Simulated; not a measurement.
A relaxation computed with an electronic-structure code, from input to last step.

```yaml
crystal:
  lattice:
    - [4.37583094, 2.52638717, 0.0]
    - [-1.0e-08, 5.05277434, 4.66755301]
    - [4.37583095, -2.52638717, 4.66755301]
  atoms:
    - { symbol: Ti, position: [0.0393544816, 0.9569396248, 0.2930717404] }
    - { symbol: Ti, position: [0.5424018198, 0.7939696962, 0.4626038675] }
    - { symbol: Ti, position: [0.5403725868, 0.1290265887, 0.1243120155] }
    - { symbol: Ti, position: [0.4663214657, 0.5415701964, 0.2045166644] }
    - { symbol: Nb, position: [0.0400158562, 0.2886317768, 0.9606904458] }
    - { symbol: Nb, position: [0.9611494558, 0.7078860905, 0.0394575831] }
    - { symbol: Nb, position: [0.9587756659, 0.0432790247, 0.7097714389] }
    - { symbol: Nb, position: [0.4596679518, 0.8676886042, 0.8786416853] }
    - { symbol: W, position: [0.0424457793, 0.6310525121, 0.6262003323] }
    - { symbol: W, position: [0.5309900762, 0.463291433, 0.7972773015] }
    - { symbol: W, position: [0.9581545038, 0.3746984458, 0.3728719531] }
    - { symbol: W, position: [0.4667402494, 0.2109387893, 0.5397987539] }
  symmetry: { detect: false }
basis:
  ecutwfc: 420
kpoints:
  mp_grid: { grid: [3, 2, 2], shift: [0.0, 0.5, 0.5] }
hamiltonian:
  xc: pbe
scf:
  occupations: { method: gaussian, width: 0.1 }
  lower_state_search: "off"
output:
  forces: true
  stress: true
  eigenvalues: true
relax:
  adjacent_minimum: "off"
  f_tol: 0.04
  max_steps: 50
  cell: { stress_tol: 0.3 }
```

```bash
dft run input.yaml --threads 4 --pin off --max-ram 9216MiB --backend cpu --events-out ev --progress --plain --runs-dir out
```

Level of theory: DFT PBE, scalar-relativistic, plane waves, PAW.

Of 17 frames 10 are shown, positions in Å and forces in eV/Å; the SCF threshold varies from step to step. Steps run on the plane waves of an earlier cell, with a Pulay correction in the pressure. The basis is chosen afresh for the last frame, the zero of the energies, and can be on the way; energy and pressure step there, also at an unchanged geometry. The mark taken_back stands on steps that the optimiser undid.

```xyz
12
Lattice="4.3758 2.5264 0.0000 0.0000 5.0528 4.6676 4.3758 -2.5264 4.6676" Properties=species:S:1:pos:R:3:forces:R:3 pbc="T T T" step=1 free_energy_over_end_meV_per_atom=367.77 pressure_GPa=1.64
Ti    1.4546    4.1942    5.8345   -0.0710   -0.2400   -0.0320
Ti    4.3977    4.2134    5.8651    0.0980    0.0070   -0.3910
Ti    2.9085    1.7031    1.1825   -0.2310   -0.4740    0.4400
Ti    2.9355    3.3979    3.4824    0.0980   -0.5600    0.5590
Nb    4.3789   -0.8676    5.8313   -0.1390   -0.0650   -0.0570
Nb    4.3785    5.9053    3.4883    0.3140   -0.1520    0.8990
Nb    7.3013    0.8478    3.5149   -0.0980    0.4770   -0.1600
Nb    5.8562    3.3257    8.1511    0.2150    0.0150    0.1500
W     2.9259    1.7138    5.8683   -0.0540    0.1020   -0.9880
W     5.8123    1.6682    5.8838   -0.2690    0.2360   -0.8050
W     5.8243    3.3719    3.4893    0.3360    0.0320    0.3190
W     4.4044    0.8813    3.5041   -0.1990    0.6220    0.0670
12
Lattice="4.4108 2.5570 -0.2036 0.0087 4.7228 4.9168 4.0886 -2.3750 4.9396" Properties=species:S:1:pos:R:3:forces:R:3 pbc="T T T" step=3 free_energy_over_end_meV_per_atom=254.59 pressure_GPa=-0.08
Ti    1.3371    3.8504    6.1639   -0.0090    0.2920    0.2150
Ti    4.3342    4.0330    5.9884    0.0540   -0.3170    0.4310
Ti    2.6941    1.5343    1.2959    0.0180    0.5370   -0.5400
Ti    2.9402    3.1481    3.7007   -0.0660    1.1680   -0.5600
Nb    3.9185   -0.8991    6.2381   -0.4120    0.1520    0.1180
Nb    4.5449    5.7142    3.6757   -0.2050   -0.0590   -1.1150
Nb    7.2286    1.1215    3.4119    0.7220   -0.4380    0.0780
Nb    5.7785    3.2697    8.4857   -0.0110    0.5270   -0.2640
W     2.7539    1.5833    5.9660    0.1450   -0.6510    1.4670
W     5.4324    1.6619    5.9621    0.0320   -0.0190    0.6290
W     5.8531    3.3493    3.5491   -0.9080   -0.1830   -0.4510
W     4.2985    1.0993    3.5679    0.6400   -1.0090   -0.0090
12
Lattice="4.6271 2.7496 -0.1509 0.2868 4.7237 4.7369 4.1481 -2.1988 4.8292" Properties=species:S:1:pos:R:3:forces:R:3 pbc="T T T" step=5 free_energy_over_end_meV_per_atom=166.41 pressure_GPa=0.51
Ti    1.5821    3.9793    5.9614   -0.1490    0.4090   -0.0220
Ti    4.6213    4.2982    5.8527   -0.3570    0.1450    0.1070
Ti    2.7051    1.8112    1.2310    0.1150    0.1340   -0.1040
Ti    3.2812    3.3348    3.5916    0.0630   -0.2000    0.1870
Nb    3.9143   -0.6925    6.0594   -0.0320    0.1960   -0.0650
Nb    5.1043    5.8223    3.4628   -0.0360    0.0040   -0.3800
Nb    7.6732    1.2818    3.3913    0.0370   -0.3490   -0.0250
Nb    6.2713    3.5981    8.2554   -0.1500   -0.3290   -0.0770
W     2.8832    1.6757    5.8894   -0.4260    0.6290    0.1410
W     5.5938    1.9692    5.8922    0.3230    0.1150    0.2330
W     6.2344    3.4580    3.4681    0.5540   -0.2220    0.1580
W     4.5782    1.1505    3.5220    0.0560   -0.5320   -0.1530
12
Lattice="4.6515 2.8723 -0.0541 0.4329 4.8947 4.6357 4.1749 -2.1468 4.7163" Properties=species:S:1:pos:R:3:forces:R:3 pbc="T T T" step=6 free_energy_over_end_meV_per_atom=89.50 pressure_GPa=0.47
Ti    1.6505    4.2919    5.8178   -0.3930    0.2240   -0.0690
Ti    4.6661    4.6114    5.8085   -0.5400    0.1820    0.4300
Ti    2.6942    2.0435    1.2155   -0.1050   -0.1350    0.0170
Ti    3.4660    3.4506    3.5709    0.3860   -0.5060    0.0040
Nb    3.9177   -0.4637    5.8824   -0.0530    0.4830   -0.2080
Nb    5.3195    5.9361    3.4030   -0.0740    0.0380   -0.1120
Nb    7.7677    1.2677    3.4214   -0.0570    0.1830    0.0320
Nb    6.4710    3.7627    8.1223   -0.0710   -0.4880   -0.0930
W     2.8821    1.9317    5.7821   -0.4930    0.4510    0.1750
W     5.6751    2.2633    5.8551   -0.0450   -0.2080   -0.5180
W     6.4333    3.5318    3.4845    0.9150    0.4210    0.3710
W     4.6851    1.1361    3.5085    0.5300   -0.6440   -0.0280
12
Lattice="4.4440 3.0218 0.0086 0.4563 5.2691 4.6627 3.9759 -2.1950 4.6147" Properties=species:S:1:pos:R:3:forces:R:3 pbc="T T T" step=8 free_energy_over_end_meV_per_atom=21.68 pressure_GPa=0.34
Ti    1.4691    4.7030    5.8610    0.0240    0.0330    0.1570
Ti    4.3254    4.9481    5.8945    0.2660    0.1910   -0.3370
Ti    2.5899    2.1889    1.1865   -0.1080   -0.0670    0.0030
Ti    3.4635    3.5116    3.5425    0.2330    0.2640   -0.0400
Nb    3.7699   -0.2310    5.7659   -0.1360   -0.1070    0.1320
Nb    5.0570    6.3833    3.4686    0.1490   -0.4440    0.0900
Nb    7.3322    1.4376    3.4760    0.6090   -0.5710   -0.1890
Nb    6.2015    3.8437    8.0663    0.1410    0.7490   -0.1110
W     2.6720    2.2716    5.8332    0.1230   -0.2790   -0.2680
W     5.4537    2.4981    5.7040   -0.5200    0.2410    0.3120
W     6.3239    3.9730    3.5319   -0.2670   -0.4420    0.0890
W     4.6687    1.0934    3.4704   -0.5150    0.4300    0.1630
12
Lattice="4.3905 2.9930 0.0048 0.4253 5.2583 4.6258 3.9918 -2.2935 4.6612" Properties=species:S:1:pos:R:3:forces:R:3 pbc="T T T" step=10 free_energy_over_end_meV_per_atom=3.30 pressure_GPa=-0.06
Ti    1.4521    4.6587    5.8522   -0.0180   -0.0570   -0.0590
Ti    4.3220    4.9510    5.8664   -0.0100    0.0300   -0.0450
Ti    2.5254    2.1498    1.1978    0.0200    0.0590   -0.0010
Ti    3.4490    3.5206    3.5299   -0.0250    0.0450    0.0130
Nb    3.7371   -0.3615    5.7903    0.0690    0.0020    0.0250
Nb    5.0172    6.2797    3.4446    0.0090    0.0060    0.0460
Nb    7.3423    1.2888    3.4813    0.0800    0.0390    0.0480
Nb    6.1652    3.8075    8.0717    0.0530   -0.0140    0.0270
W     2.6809    2.1814    5.8080   -0.0540    0.0690   -0.0950
W     5.3698    2.4250    5.7524    0.0060   -0.0770    0.0070
W     6.2452    3.8237    3.5345   -0.0290   -0.0860    0.0330
W     4.6080    1.0672    3.5067   -0.1010   -0.0160    0.0020
12
Lattice="4.3438 2.9900 0.0051 0.3876 5.3181 4.5459 4.0027 -2.3898 4.6178" Properties=species:S:1:pos:R:3:forces:R:3 pbc="T T T" step=12 free_energy_over_end_meV_per_atom=1.40 pressure_GPa=0.45
Ti    1.4107    4.6664    5.7452    0.0120    0.0590    0.0570
Ti    4.2570    4.9776    5.7723   -0.0040   -0.0280    0.0200
Ti    2.5092    2.1607    1.1777    0.0430   -0.0680    0.0040
Ti    3.4023    3.5335    3.4857    0.0270    0.0120   -0.0200
Nb    3.7500   -0.4258    5.7289   -0.0230   -0.0610   -0.0710
Nb    4.9461    6.2993    3.3957   -0.0290    0.0230   -0.0260
Nb    7.3218    1.2265    3.4586   -0.0480   -0.0670   -0.0390
Nb    6.1385    3.7648    7.9681   -0.0550   -0.0070   -0.0350
W     2.6536    2.1780    5.7164   -0.0010   -0.0550    0.0990
W     5.3353    2.3783    5.6817    0.0190    0.0610    0.0010
W     6.1813    3.7756    3.4935    0.0870    0.1230   -0.0280
W     4.5668    1.0196    3.4719   -0.0280    0.0080    0.0390
12
Lattice="4.3230 3.0049 0.0051 0.3643 5.3882 4.4988 4.0117 -2.4564 4.5830" Properties=species:S:1:pos:R:3:forces:R:3 pbc="T T T" step=13 free_energy_over_end_meV_per_atom=1.06 pressure_GPa=-0.15
Ti    1.3861    4.7109    5.6902    0.0280    0.1240    0.0690
Ti    4.2220    5.0231    5.7151    0.0270   -0.0520    0.0340
Ti    2.5082    2.1692    1.1633    0.0360   -0.0570   -0.0220
Ti    3.3829    3.5670    3.4516    0.0250   -0.0090   -0.0510
Nb    3.7597   -0.4654    5.6765   -0.0540   -0.0290   -0.1070
Nb    4.9074    6.3529    3.3632   -0.0420    0.0100   -0.0670
Nb    7.3113    1.1900    3.4358   -0.0930   -0.0320   -0.0820
Nb    6.1190    3.7618    7.8966   -0.0260    0.0520   -0.0220
W     2.6386    2.1910    5.6655   -0.0260   -0.1140    0.1100
W     5.3207    2.3769    5.6326    0.0260    0.0090    0.0520
W     6.1609    3.7868    3.4634    0.0630    0.1480    0.0250
W     4.5446    1.0005    3.4498    0.0370   -0.0500    0.0610
12
Lattice="4.3363 2.9985 0.0306 0.3784 5.3982 4.5188 4.0362 -2.4223 4.5739" Properties=species:S:1:pos:R:3:forces:R:3 pbc="T T T" step=15 free_energy_over_end_meV_per_atom=0.39 pressure_GPa=0.15 taken_back
Ti    1.4097    4.7542    5.7191    0.0090   -0.0010   -0.0130
Ti    4.2569    5.0358    5.7480   -0.0220   -0.0280   -0.0060
Ti    2.5238    2.1626    1.1667    0.0280   -0.0060   -0.0040
Ti    3.4033    3.5704    3.4670    0.0100    0.0300    0.0050
Nb    3.7810   -0.4377    5.6645    0.0290    0.0130   -0.0150
Nb    4.9278    6.3578    3.4017    0.0380    0.0070   -0.0530
Nb    7.3309    1.2069    3.4448   -0.0030   -0.0020   -0.0040
Nb    6.1596    3.8016    7.9096   -0.0420   -0.0320    0.0400
W     2.6612    2.2056    5.6846   -0.0340    0.0200    0.0120
W     5.3552    2.4006    5.6547   -0.0210    0.0250   -0.0050
W     6.1917    3.8136    3.4957    0.0320   -0.0020    0.0520
W     4.5723    1.0202    3.4661   -0.0230   -0.0250   -0.0100
12
Lattice="4.3346 3.0041 0.0165 0.3743 5.3902 4.5194 4.0173 -2.4242 4.5770" Properties=species:S:1:pos:R:3:forces:R:3 pbc="T T T" step=17 free_energy_over_end_meV_per_atom=0.00 pressure_GPa=0.05
Ti    1.4007    4.7433    5.7189   -0.0010   -0.0060    0.0050
Ti    4.2426    5.0284    5.7396   -0.0090    0.0000    0.0040
Ti    2.5226    2.1632    1.1646    0.0050   -0.0030   -0.0120
Ti    3.3979    3.5730    3.4602   -0.0060   -0.0030    0.0010
Nb    3.7640   -0.4396    5.6675    0.0050   -0.0020    0.0020
Nb    4.9253    6.3581    3.3829    0.0020    0.0140   -0.0080
Nb    7.3141    1.2105    3.4350    0.0060   -0.0120   -0.0010
Nb    6.1343    3.7931    7.9105    0.0020    0.0060   -0.0020
W     2.6452    2.2021    5.6859    0.0090   -0.0060    0.0030
W     5.3370    2.3997    5.6495   -0.0020    0.0050    0.0090
W     6.1832    3.8157    3.4866   -0.0040   -0.0020   -0.0050
W     4.5587    1.0185    3.4587   -0.0080    0.0090    0.0040
```

The run took 69 s on 4 threads of Arm Neoverse V2 (shared host), peak memory 0.72 GiB.

The k mesh is coarse. Spin–orbit coupling is left out, which can shift energies with elements as heavy as these.